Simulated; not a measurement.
Input and command of a calculation (plane waves; scalar-relativistic PAW potentials unless the input names others):

```yaml
crystal:
  lattice:
    - [4.2011630764, 0.0, 0.0]
    - [-2.1005815382, 3.6383139496, 0.0]
    - [0.0, 0.0, 28.0]
  atoms:
    - { symbol: In, position: [0.3333333333, 0.6666666667, 0.5091028819] }
    - { symbol: P, position: [0.6666666667, 0.3333333333, 0.4908971181] }
  periodic: [true, true, false]
basis:
  ecutwfc: 420
kpoints:
  mp_grid: { grid: [6, 6, 1] }
hamiltonian:
  xc: pbe
  dispersion: d3bj
  pseudopotentials: { kind: nc }
scf:
  occupations: { method: gaussian, width: 0.02 }
  max_iter: 50
output:
  forces: true
  eigenvalues: true
  stress: true
magnetization:
  spin_polarized: true
  spin_orbit: true
```

```bash
dft run input.yaml --threads 1 --pin off --max-ram 2560MiB --backend cpu --events-out ev --progress --plain --runs-dir out
```

Question: What is wrong with this input?

Answer: The program refuses it, because of spin-orbit coupling on scalar files and without noncollinear: true (magnetization: not typed → {"spin_polarized": true, "spin_orbit": true}; hamiltonian.pseudopotentials: not typed → {"kind": "nc"}). Without those keys it is accepted.

Abridged log:
```
Error: 2 input errors — fix all and re-run
  1. inconsistent input (magnetization.spin_orbit, magnetization.noncollinear): true requires noncollinear: true — spin–orbit coupling acts on 2-spinor wavefunctions; set both flags
  2. inconsistent input (magnetization.spin_orbit, hamiltonian.pseudopotentials.kind): true requires a fully-relativistic hamiltonian.pseudopotentials.kind (nc_fr or paw_fr), or kind: all_electron without datasets and paw, which then solves Dirac's equation on LAPW. paw_fr resolves this project's PAW files (source: dft) by j as it reads them
```